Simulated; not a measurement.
All numbers below come from an electronic-structure code, DFT PBE, scalar-relativistic, plane waves, PAW. All cells share a 420 eV cutoff and Γ-centred k meshes spaced at most about 0.3 Å⁻¹ (about 0.25 or finer for metals, 2π included). No spin polarisation in the final relaxations.

These are static total energies at zero pressure. All come from trial cells, and lower structures may exist.

Problem. Order these relaxed structures of TlMo₄F by energy, lowest first, with the energy over the lowest of them.
1. Space group R3m (No. 160), trigonal, a = 5.265 Å, c = 13.413 Å. Around Tl lie 1 F at 2.72 Å, 12 Mo at 3.07–3.23 Å and 3 F at 3.51 Å; around Mo on a site of symmetry m lie 3 Mo at 2.46–2.60 Å, 2 F at 2.77 Å, 3 Mo at 2.80–2.81 Å and 3 Tl at 3.07–3.23 Å; around Mo on a site of symmetry 3m lie 3 Mo at 2.60 Å, 3 Mo at 2.81 Å, 3 Tl at 3.07 Å and 3 F at 3.31 Å; F is surrounded by 1 Tl at 2.72 Å, 6 Mo at 2.77 Å, 3 Mo at 3.31 Å and 3 Tl at 3.51 Å.
2. Space group F-43m (No. 216), cubic, a = 7.526 Å. Tl has 12 Mo at 3.14 Å and 4 F at 3.26 Å; around Mo lie 3 Mo at 2.51 Å, 3 Mo at 2.82 Å, 3 F at 3.11 Å and 3 Tl at 3.14 Å; F has 12 Mo at 3.11 Å and 4 Tl at 3.26 Å (long against covalent radii, as for large ions).
3. Space group P4/mmm (No. 123), tetragonal, a = 3.560 Å, c = 8.815 Å. Tl is surrounded by 8 Mo at 3.00 Å and 4 Tl at 3.56 Å; around Mo lie 4 Mo at 2.52 Å, 2 F at 2.68 Å and 2 Tl at 3.00 Å; F has 8 Mo at 2.68 Å.

Solution. 1 (0 meV/atom), 2 (34 meV/atom), 3 (169 meV/atom). Forms: 1 R3m; 2 F-43m; 3 P4/mmm. Even the lowest lies +0.61 eV/atom against the elements.

These runs have no spin–orbit coupling, which can matter for Tl. Cells relaxed within their symmetry can be saddle points. Some structure types and database cells were kept out of the candidates from the start, so a known form may be missing.

Cost: 3 of the runs behind this (PBE cell relaxation; inputs of 6 atoms) took 2 to 11 min of wall time each, on one thread of Arm Neoverse N1. Launch command: `dft run input.yaml --threads 1 --pin off --max-ram 2560MiB --backend cpu --events-out ev --progress --plain --runs-dir out`. The hosts were shared, so the times are rough. The program was a development build.
